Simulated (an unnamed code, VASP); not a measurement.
**One calculation of CuO, two programs**

File INCAR:

```
  PREC = Accurate
  ENCUT = 520
  EDIFF = 1E-7
  ISMEAR = -1
  SIGMA = 0.05
  LREAL = F
  LASPH = T
  NELM = 60
  ALGO = Normal
  ISIF = 2
  LWAVE = F
  LCHARG = F
  GGA = PE
  NBANDS = 25
```

File KPOINTS:

```
Automatic mesh
0
Gamma
  9 9 5
```

File POSCAR:

```
CuO
1.0
    3.3525118693      0.0000000000      0.0000000000
   -1.6762559295      2.9033604405      0.0000000000
    0.0000000000      0.0000000000      5.4906403963
Cu O
2 2
Direct
    0.6666666667      0.3333333333      0.0000000000
    0.3333333333      0.6666666667      0.5000000000
    0.6666666667      0.3333333333      0.6252000000
    0.3333333333      0.6666666667      0.1252000000
```

input.yaml

```yaml
crystal:
  lattice:
    - [3.3525118693, 0.0, 0.0]
    - [-1.6762559295, 2.9033604405, 0.0]
    - [0.0, 0.0, 5.4906403963]
  atoms:
    - { symbol: Cu, position: [0.6666666667, 0.3333333333, 0.0] }
    - { symbol: Cu, position: [0.3333333333, 0.6666666667, 0.5] }
    - { symbol: O, position: [0.6666666667, 0.3333333333, 0.6252] }
    - { symbol: O, position: [0.3333333333, 0.6666666667, 0.1252] }
hamiltonian:
  xc: pbe
  pseudopotentials: { kind: paw }
kpoints:
  mp_grid: { grid: [9, 9, 5] }
scf:
  occupations: { method: fermi_dirac, width: 0.05 }
output:
  forces: true
  stress: true
  eigenvalues: true
  write_density: true
  write_potential: true
  elf: true
  volumetric_format: npy
```

Measurements of this composition are mostly on another form, of space group No. 15.

Alike in both runs: task single point; functional PBE; k mesh 9 × 9 × 5; occupations fermi-dirac, width 0.05 eV; no spin polarisation.

|  | VASP | unnamed code |
| --- | --- | --- |
| version | VASP 6.6.1 | unnamed code |
| potentials or method | VASP PAW PBE potentials, release 64 (Cu, O) | unnamed-code PAW |
| plane-wave cutoff (eV) | 520 | 420 |
| valence electrons in the cell | 34 | 50 |

```csv
,VASP,unnamed code,unnamed code less VASP
gap on the k mesh at the Fermi level (eV),none,none,-
pressure (GPa),-13.3,-13.7,-0.35
largest component of the traceless stress (GPa),0.63,0.65,+0.026
rms of the force components (eV/Å),0.030,0.030,+0.0007
```

Atom by atom the forces differ by 0.001 eV/Å (rms over components). A gap of «none» marks a metal or a gap that the smearing closes. The two sets of potentials don't hold the same shells in valence.

Caveats: the run has no spin polarisation; semilocal functionals often make such compounds metallic where correlation or magnetic order opens a gap, which also shifts bond lengths; the pressure holds a Pulay correction of +0.6 GPa for the finite cutoff (unnamed code).

Cost of the runs:

|  | VASP | unnamed code |
| --- | --- | --- |
| wall time | not given | 7.2 s |
| run on | 1 core | 2 threads |
| processor | Intel Xeon 6975P-C (Granite Rapids) | AMD EPYC (Zen 3) |
| launch command | `mpirun -np 1 vasp_std > vasp.out` | `dft run input.yaml --threads 2 --pin off --max-ram 5632MiB --backend cpu --events-out ev --progress --plain --runs-dir out` |

Each time is that of a single run on a shared host, so it is rough. A time includes anything else that the run computed. The unnamed code was a development build.
